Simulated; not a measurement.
Computed with an electronic-structure code, DFT PBE, scalar-relativistic, plane waves, PAW. Cutoff 420 eV, Γ-centred meshes of about 0.25 Å⁻¹ or finer for metals and 0.3 Å⁻¹ for insulators (2π included), Gaussian smearing. No spin polarisation.

These are static total energies at zero pressure.

Two forms of Ga₂GeO₅ were relaxed alike.

A.

```cif
data_structure
_symmetry_space_group_name_H-M 'P2/m'
_symmetry_Int_Tables_number 10
_cell_length_a 7.9907
_cell_length_b 3.0683
_cell_length_c 8.1997
_cell_angle_alpha 90.000
_cell_angle_beta 92.450
_cell_angle_gamma 90.000
_cell_volume 200.86
loop_
_atom_site_label
_atom_site_type_symbol
_atom_site_symmetry_multiplicity
_atom_site_Wyckoff_symbol
_atom_site_fract_x
_atom_site_fract_y
_atom_site_fract_z
_atom_site_occupancy
Ga1 Ga 1 g 0.50000 0.00000 0.50000 1
Ga2 Ga 2 n 0.35885 0.50000 0.16114 1
Ga3 Ga 1 a 0.00000 0.00000 0.00000 1
Ge1 Ge 2 n 0.15729 0.50000 0.65352 1
O1 O 1 f 0.00000 0.50000 0.50000 1
O2 O 2 n 0.64141 0.50000 0.42028 1
O3 O 2 m 0.86678 0.00000 0.23191 1
O4 O 1 e 0.50000 0.50000 0.00000 1
O5 O 2 n 0.86660 0.50000 0.91917 1
O6 O 2 m 0.62698 0.00000 0.70584 1
```

B.

```cif
data_structure
_symmetry_space_group_name_H-M 'Cmcm'
_symmetry_Int_Tables_number 63
_cell_length_a 3.7080
_cell_length_b 9.9125
_cell_length_c 9.7168
_cell_angle_alpha 90.000
_cell_angle_beta 90.000
_cell_angle_gamma 90.000
_cell_volume 357.14
loop_
_atom_site_label
_atom_site_type_symbol
_atom_site_symmetry_multiplicity
_atom_site_Wyckoff_symbol
_atom_site_fract_x
_atom_site_fract_y
_atom_site_fract_z
_atom_site_occupancy
Ga1 Ga 8 f 0.50000 0.36659 0.43238 1
Ge1 Ge 4 c 0.00000 0.18450 0.25000 1
O1 O 8 f 0.00000 0.05452 0.38474 1
O2 O 8 f 0.00000 0.31003 0.41107 1
O3 O 4 c 0.00000 0.25548 0.75000 1
```

Question: Which would you expect to be lower, and how large is the difference?

Answer: B is lower, by 42 meV/atom. A has space group P2/m (No. 10), 12.6 Å³/atom and a gap of 0.11 eV on its mesh; B has space group Cmcm (No. 63), 11.2 Å³/atom and a gap of 2.39 eV. Counting O atoms around Ga and Ge (those within 1.25 times the shortest such distance or 1.15 times the sum of covalent radii; a plus sign parts nearer from farther groups; a slash parts the counts of unlike sites), A has Ga 4/4+2/6, Ge 4 and B has Ga 4+2, Ge 6. The denser one is the lower, and pressure would at first widen the difference. Both come from trial cells of a structure search.

Kohn–Sham gaps at this level usually fall short of measured ones. Small gaps are read on the mesh alone, and bands can cross between its points. Cells relaxed within their symmetry can be saddle points.

Cost: of two of the runs behind this (PBE cell relaxation; inputs of 16 atoms), the shorter took 12 min of wall time and the longer 24 min, on one thread of Intel Xeon at 2.5 GHz (Skylake/Cascade Lake). Launch command: `dft run input.yaml --threads 1 --pin off --max-ram 2560MiB --backend cpu --events-out ev --progress --plain --runs-dir out`. The hosts were shared, and the program was a development build.
